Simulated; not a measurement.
**RbLuSe2 (NaFeO2 type): exact exchange against the cheap answer (a further series)**

The task here is to estimate one member of a computed series from the others.

Method: DFT at several levels, plane waves, PAW.

2 further runs of the same task are left out: 1 that didn't finish, 1 set aside as unsound or not needed.

## The system as given

It takes space group R-3m (No. 166, trigonal). The conventional cell has a = 4.126 Å, b = 4.126 Å, c = 23.656 Å, α = 90.00°, β = 90.00°, γ = 120.00°. Around Rb (site symmetry -3m) lie 6 Se at 3.39 Å. Lu (site symmetry -3m) has 6 Se at 2.84 Å as nearest neighbours. Around Se (site symmetry 3m) lie 3 Lu at 2.84 Å and 3 Rb at 3.39 Å.

Structure file:

```cif
data_structure
_symmetry_space_group_name_H-M 'P 1'
_symmetry_Int_Tables_number 1
_cell_length_a 8.2373
_cell_length_b 8.2373
_cell_length_c 8.2373
_cell_angle_alpha 29.006
_cell_angle_beta 29.006
_cell_angle_gamma 29.006
_cell_volume 116.24
loop_
_atom_site_label
_atom_site_type_symbol
_atom_site_fract_x
_atom_site_fract_y
_atom_site_fract_z
_atom_site_occupancy
Rb1 Rb 0.50000 0.50000 0.50000 1
Lu1 Lu 0.00000 0.00000 0.00000 1
Se1 Se 0.26834 0.26834 0.26834 1
Se2 Se 0.73166 0.73166 0.73166 1
```

An earlier run on this cell at PBE gave 1.31 GPa at 29.060 Å³/atom (6×6×6 mesh), mesh gap 1.91 eV.

The cell stays fixed from here on.

Levels to run, all on a 4×4×4 mesh: PBE0 form (fraction 0.3); HSE06 form (fraction 0.3); PBE0 form (fraction 0.4); HSE06 form (screening 0.6 Å⁻¹). Hardware: 4 threads of Intel Xeon Platinum 8488C (Sapphire Rapids), shared host.

An earlier series ran PBE on this mesh: volume 29.060 Å³/atom, pressure 1.40 GPa, mesh gap 1.90 eV.

Set-up of the first run:

The input, input.yaml:

```yaml
crystal:
  lattice:
    - [2.0628525686, 1.1909884858, 7.8854341416]
    - [-2.0628525686, 1.1909884858, 7.8854341416]
    - [0.0, -2.3819769716, 7.8854341416]
  atoms:
    - { symbol: Rb, position: [0.5, 0.5, 0.5] }
    - { symbol: Lu, position: [0.0, 0.0, 0.0] }
    - { symbol: Se, position: [0.2683437033, 0.2683437033, 0.2683437033] }
    - { symbol: Se, position: [0.7316562967, 0.7316562967, 0.7316562967] }
basis:
  ecutwfc: 420
  ecutrho_ratio: 4
kpoints:
  mp_grid: { grid: [4, 4, 4] }
hamiltonian:
  xc: { exchange: pbe, correlation: pbe, exx: { coeff: 0.3 } }
scf:
  occupations: { method: gaussian, width: 0.05 }
  n_extra_bands: 14
output:
  forces: true
  stress: true
  eigenvalues: true
  populations: true
  hubbard: { sites: [{ species: Lu, l: f }] }
  dos: { projected: true, de: 0.02 }
```

Run with:

```bash
> dft run input.yaml --threads 4 --pin off --max-ram 6144MiB --backend cpu --events-out ev --progress --plain --runs-dir out
```

Among the steps run: PBE0 form (fraction 0.3); HSE06 form (fraction 0.3); PBE0 form (fraction 0.4); HSE06 form (screening 0.6 Å⁻¹).

One of the session's tables, all rows but one given; the rest of the session is left out.

```
                         level  gap on the mesh (eV)  pressure (GPa)
          PBE (earlier series)                  1.90             1.4
      PBE0 form (fraction 0.3)                     ?               ?
     HSE06 form (fraction 0.3)                  2.97             0.9
      PBE0 form (fraction 0.4)                  4.45             0.7
HSE06 form (screening 0.6 Å⁻¹)                  2.24             1.2
```

Q: Estimate the row for PBE0 form (fraction 0.3) from the others.

As computed: gap on the mesh (eV): 3.79; pressure (GPa): 0.9. In the column «gap on the mesh (eV)» it lies between HSE06 form (fraction 0.3) (2.97) and PBE0 form (fraction 0.4) (4.45).

Changes count from PBE. Times are on 4 threads of Intel Xeon Platinum 8488C (Sapphire Rapids), shared host; the hybrid runs also made densities of states.

Against 1.90 eV at PBE, the runs with exact exchange give 2.24 (HSE06 form (screening 0.6 Å⁻¹)) to 4.45 eV (PBE0 form (fraction 0.4)). The pressure spans 0.7 to 1.4 GPa, negative where a level wants a smaller cell on this coarse mesh, whose own error is in all of them. The median run with exact exchange took 26 times the CPU time of the cheap one. Gaps are over this coarse mesh alone, and total energies of different levels can't be compared. The program warned that the SCF threshold is loose for the stress of this hybrid run. Spin–orbit coupling is left out, though the cell holds Lu; it splits the 4f levels.

Caveats from the session: Warnings in the runs' records: stress exchange threshold loose, stress scf threshold loose.

Cost: 6 timed runs behind this (inputs of 4 atoms) took 1.2 to 38 s of wall time each (median 30 s), on 4 threads of Intel Xeon Platinum 8488C (Sapphire Rapids). Among them: PBE single point, 1.2 s; PBE fixed-volume relaxation, 10 s. This isn't a like-for-like benchmark. The machines were shared, so the times are rough. The program was a development build.
